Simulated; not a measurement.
input.yaml

```yaml
crystal:
  lattice:
    - [0.0, 2.5543710631, 2.5543710631]
    - [2.5543710631, 0.0, 2.5543710631]
    - [2.5543710631, 2.5543710631, 0.0]
  atoms:
    - { symbol: Mn, position: [1.0, 0.0, 0.0], spin: 3.713 }
    - { symbol: Mn, position: [0.5, 0.5, 0.5], spin: -3.713 }
hamiltonian:
  xc: r2scan
  pseudopotentials:
    kind: paw
    paw:
      Mn: "pseudopotentials/Mn.paw"
basis:
  ecutwfc: 500
  fft_grid_basis: typed
kpoints:
  mp_grid: { grid: [17, 17, 17], shift: [0, 0, 0] }
magnetization:
  spin_polarized: true
scf:
  occupations: { method: fermi_dirac, width: 0.05 }
```

and its output:

```
Engine: dft, x86_64-unknown-linux-gnu
Pseudopotentials: kind: paw
Pseudopotential: Mn, paw, valence charge 15, recommended cutoff 500 eV (meta_gga) 
Functional definition: r2SCAN
  parameter k0 = 0.174
  parameter k1 = 0.065
  parameter a1 = 4.9479
  exchange = r2scan_x(k0 = k0, k1 = k1, a1 = a1)
  correlation = r2scan_c
Crystal: 2 atoms, lattice volume = 33.334 Å³
Basis set: ecut = 500 eV, 869 PW (Γ), exchange–correlation on 108×108×108 points (64 copies of the dense FFT grid, shifted against one another)
Bands: 23, of which v1, the nominal top of the filled ones, is band 15 counted from 1 (14 counted from 0)
Symmetry: 48 space group operations
Space group: Fm-3m (ITA 225), of the structure as read, at distance tolerance 3.2e-5 Å
Magnetic group: BNS 225.121 (UNI 1623), of the structure as read, at distance tolerance 3.2e-5 Å
k-points: 165 of 4913
Non-local potential: Mn, projectors of the file, l = 0: 3, l = 1: 2, l = 2: 3, l = 3: 1
PAW form: soft (Blöchl's): semilocal exchange-correlation on the pseudo side does not see the compensation charge
PAW frozen core: Mn, regenerated for the run's functional (the file was generated under x = pbe(κ = 0.804, μ = 0.2195149727645171), c = pbe(β = 0.06672455060314922))
PAW one-centre angular grid: Mn, 590 points (default); XC on 160 Gauss nodes
Initial density: superposition of atomic densities (chi_scale 0.1, normalization cell)
Starting moments: Σ|m| = 7.426 μB on 2 of 2 sites
Starting magnetic order: antiferromagnet; a translation exchanges its spin sublattices: spin-degenerate at every k-point
Initial wavefunctions: pseudopotential atomic-orbital guess
Functional: x = r2scan, c = r2scan; τ floored in thin density (d = 2e-4 eV/Å³)
the translation (0.5, 0.5, 0.5) carries every atom to within crystal.symmetry.tolerance of an atom of its element with the starting moment reversed, but both spin channels are solved: the dense FFT box has an odd point count along it
iter 1 solved again at ethr=8.74e-4 eV; its pass at ethr=3.10e-3 eV (dr2=2.62e-1 eV) is discarded
SCF iter   1: F=—  HF=-7806.059738 eV  |F-HF|=—  |Δ(HF+E_count)|=         —  Δρ=2.72e-2 (↑2.72e-2 ↓2.72e-2)  dr2=3.25e-1  dr2_τ=5.00e-3  dr2_m=1.38e-1  M=-0.000 μB ∫|m|=7.562 μB  β_m=0.30  ethr=8.74e-4  ⟨swp⟩=2.9  Hψ=43887  notcnv=0
Mixer restart at iter 1: flushing history
eigensolver tolerance schedule calibrated: the retry pair's looser diagonalisation under-reported the residual by θ = 0.19 (0.35/decade); ethr = c·dr2/N_el runs at the constant in force after the calibration composes with the one it found (an armed cap, an earlier calibration), c = 8.2e-3
spin=Collinear: Kerker preconditioning applied to the charge; magnetization (m = ρ↑ − ρ↓) channel mixes plain (no charge-response kernel on spin).
SCF iter   2: F=—  HF=-7806.102186 eV  |F-HF|=—  |Δ(HF+E_count)|=   4.24e-2  Δρ=2.30e-2 (↑2.30e-2 ↓2.30e-2)  dr2=1.95e-2  dr2_τ=2.98e-3  dr2_m=1.50e-1  M=0.000 μB ∫|m|=7.689 μB  β_m=0.30  ethr=8.85e-5  ⟨swp⟩=3.9  Hψ=19598  notcnv=0  defer=19  κ⁻¹=1.0e0(r=1)
SCF iter   3: F=—  HF=-7806.397333 eV  |F-HF|=—  |Δ(HF+E_count)|=         —  Δρ=2.52e-2 (↑2.52e-2 ↓2.52e-2)  dr2=1.77e-2  dr2_τ=2.47e-3  dr2_m=1.82e-1  M=0.000 μB ∫|m|=7.896 μB  β_m=0.30  ethr=5.33e-6  ⟨swp⟩=2.0  Hψ=17328  notcnv=0  defer=478
Mixer restart at iter 3: flushing history
SCF iter   4: F=—  HF=-7806.533407 eV  |F-HF|=—  |Δ(HF+E_count)|=   1.36e-1  Δρ=1.83e-2 (↑1.83e-2 ↓1.83e-2)  dr2=1.61e-2  dr2_τ=1.47e-3  dr2_m=9.37e-2  M=0.000 μB ∫|m|=7.912 μB  β_m=0.30  ethr=4.83e-6  ⟨swp⟩=2.0  Hψ=14374  notcnv=0  defer=478  κ⁻¹=1.0e0(r=1)
SCF iter   5: F=—  HF=-7806.724515 eV  |F-HF|=—  |Δ(HF+E_count)|=   1.91e-1  Δρ=3.41e-3 (↑3.41e-3 ↓3.41e-3)  dr2=1.12e-2  dr2_τ=1.39e-4  dr2_m=6.90e-4  M=0.000 μB ∫|m|=7.930 μB  β_m=0.30  ethr=4.38e-6  ⟨swp⟩=3.0  Hψ=18425  notcnv=0  defer=478  κ⁻¹=2.3e-3(r=2)
SCF iter   6: F=—  HF=-7806.724592 eV  |F-HF|=—  |Δ(HF+E_count)|=   7.63e-5  Δρ=1.85e-3 (↑1.85e-3 ↓1.85e-3)  dr2=1.09e-3  dr2_τ=1.40e-5  dr2_m=6.50e-4  M=0.000 μB ∫|m|=7.905 μB  β_m=0.30  ethr=3.05e-6  ⟨swp⟩=2.0  Hψ=14766  notcnv=0  defer=478  κ⁻¹=3.8e-4(r=3)
SCF iter   7: F=—  HF=-7806.730279 eV  |F-HF|=—  |Δ(HF+E_count)|=   5.69e-3  Δρ=9.93e-4 (↑9.93e-4 ↓9.93e-4)  dr2=4.93e-4  dr2_τ=5.04e-6  dr2_m=1.33e-4  M=0.000 μB ∫|m|=7.897 μB  β_m=0.30  ethr=2.98e-7  ⟨swp⟩=2.3  Hψ=13758  notcnv=0  defer=478  κ⁻¹=2.0e-4(r=4)
SCF iter   8: F=—  HF=-7806.731464 eV  |F-HF|=—  |Δ(HF+E_count)|=   1.19e-3  Δρ=4.79e-4 (↑4.79e-4 ↓4.77e-4)  dr2=1.88e-4  dr2_τ=3.30e-6  dr2_m=3.39e-6  M=-0.000 μB ∫|m|=7.882 μB  β_m=0.30  ethr=1.35e-7  ⟨swp⟩=3.0  Hψ=16827  notcnv=0  defer=478  κ⁻¹=4.8e-5(r=5)
SCF iter   9: F=—  HF=-7806.731404 eV  |F-HF|=—  |Δ(HF+E_count)|=   6.04e-5  Δρ=2.85e-4 (↑2.85e-4 ↓2.85e-4)  dr2=3.44e-5  dr2_τ=4.69e-7  dr2_m=1.62e-5  M=-0.000 μB ∫|m|=7.883 μB  β_m=0.30  ethr=5.12e-8  ⟨swp⟩=2.0  Hψ=13002  notcnv=0  defer=478  κ⁻¹=3.4e-5(r=6)
SCF iter  10: F=—  HF=-7806.731454 eV  |F-HF|=—  |Δ(HF+E_count)|=   4.99e-5  Δρ=1.74e-4 (↑1.74e-4 ↓1.74e-4)  dr2=2.43e-5  dr2_τ=1.55e-7  dr2_m=1.27e-6  M=-0.000 μB ∫|m|=7.880 μB  β_m=0.45  ethr=9.37e-9  ⟨swp⟩=2.8  Hψ=13096  notcnv=0  defer=478  κ⁻¹=3.0e-6(r=7)
SCF iter  11: F=—  HF=-7806.731450 eV  |F-HF|=—  |Δ(HF+E_count)|=   3.80e-6  Δρ=8.03e-5 (↑8.03e-5 ↓8.01e-5)  dr2=4.58e-6  dr2_τ=3.65e-8  dr2_m=2.55e-7  M=-0.000 μB ∫|m|=7.877 μB  β_m=0.66  ethr=6.62e-9  ⟨swp⟩=2.0  Hψ=12596  notcnv=0  defer=478  κ⁻¹=6.8e-7(r=8)
SCF iter  12: F=—  HF=-7806.731448 eV  |F-HF|=—  |Δ(HF+E_count)|=   1.62e-6  Δρ=2.14e-5 (↑2.12e-5 ↓2.14e-5)  dr2=1.75e-7  dr2_τ=3.42e-9  dr2_m=2.53e-8  M=-0.000 μB ∫|m|=7.877 μB  β_m=0.38  ethr=1.25e-9  ⟨swp⟩=2.0  Hψ=12610  notcnv=0  defer=478  κ⁻¹=7.7e-8(r=8)
SCF iter  13: F=—  HF=-7806.731449 eV  |F-HF|=—  |Δ(HF+E_count)|=   4.98e-7  Δρ=1.13e-5 (↑1.12e-5 ↓1.13e-5)  dr2=6.04e-8  dr2_τ=1.52e-9  dr2_m=8.89e-9  M=-0.000 μB ∫|m|=7.877 μB  β_m=0.31  ethr=4.77e-11  ⟨swp⟩=3.0  Hψ=15206  notcnv=0  defer=478  κ⁻¹=2.6e-7(r=8)
SCF iter  14: F=—  HF=-7806.731449 eV  |F-HF|=—  |Δ(HF+E_count)|=   1.50e-7  Δρ=6.69e-6 (↑6.62e-6 ↓6.69e-6)  dr2=1.47e-8  dr2_τ=6.14e-10  dr2_m=6.16e-9  M=-0.000 μB ∫|m|=7.877 μB  β_m=1.00  ethr=1.65e-11  ⟨swp⟩=2.9  Hψ=13564  notcnv=0  defer=478  κ⁻¹=1.0e-6(r=8)
SCF iter  15: F=-7806.731449 eV  HF=-7806.731449 eV  |F-HF|=3.81e-9  |Δ(HF+E_count)|=   4.15e-8  Δρ=7.96e-7 (↑7.96e-7 ↓7.01e-7)  dr2=1.14e-10  dr2_τ=6.28e-12  dr2_m=6.35e-11  M=-0.000 μB ∫|m|=7.877 μB  ethr=4.00e-12  ⟨swp⟩=1.9  Hψ=24170  notcnv=0
SCF 1 converged in 15 iterations: F = -7806.731449 eV  dr2 = 1.14e-10
this state was not tested for a lower state beside it, because the mixer in use, unlike msr1, does not test its closes by its own steps (another_mixer; see scf.mixing.algorithm and scf.lower_state_search)
SCF converged after 15 iterations
Magnetization: -0.0000 μB (15.0000 up, 15.0000 down)
Absolute magnetization: 7.8773 μB (∫|ρ↑−ρ↓|, with the PAW one-centre terms)
Spin contamination: 3.6572 ħ² per cell (⟨S²⟩ above its minimum at these occupations)
Per-site moments (μB) at R_I (Å): [(3.7080118251642573, 1.05367806352875), (-3.708012650287534, 1.05367806352875)]
Free energy (F): -7806.731449 eV
Harris-Foulkes:  -7806.731449 eV  (|F-HF|=3.81e-9)
Internal energy: -7806.708377 eV  (E = F + TS)
E sigma→0 (E₀):  -7806.719913 eV
Entropy (-TS):   -0.023072 eV (-11.536 meV/atom)
Fermi energy:    13.036250 eV
--- Per-component energies (eV) ---
  E_band       = -591.237503
  E_kinetic    = 599.857807
  E_local      = -4170.450399  (includes V_loc(G=0)·N_el)
  E_nonlocal   = 497.798356
  E_hartree    = 1708.054025
  E_xc         = -215.739444
  E_vxc        = -318.492374  (∫ρ·V_xc dr)
  E_paw        = -2626.883404  (= ΣΔE_a)
  E_vpaw       = -638.579268  (= ΣTr[D̂ρ^β])
  E_aug_tail   = -0.000009  (compensation charges beyond the density's cutoff)
  E_vtau       = 22.520446  (kinetic-family band-sum trace: ∫τ·v_τ [+ j·A + Jᵃ·Aᵃ] dr)
  E_ewald      = -3598.779223
  E_core_change = -0.566086  (= ΣΔE_core)
  E_smearing   = -0.023072  (= −TS)
  E_closure    = 0.000000  (closes the sum)
  Σ components = -7806.731449   (vs F -7806.731449, Δ=0.00e0)
```

Launched by

```sh
dft run input.yaml --threads 1 --pin off --max-ram 3584MiB --backend cpu --events-out ev --progress --plain --runs-dir out
```

On 1 thread of Intel(R) Xeon(R) Platinum 8259CL CPU @ 2.50GHz (Skylake/Cascade Lake) (shared host) this took about 66 s of wall time and 65 s of CPU time.
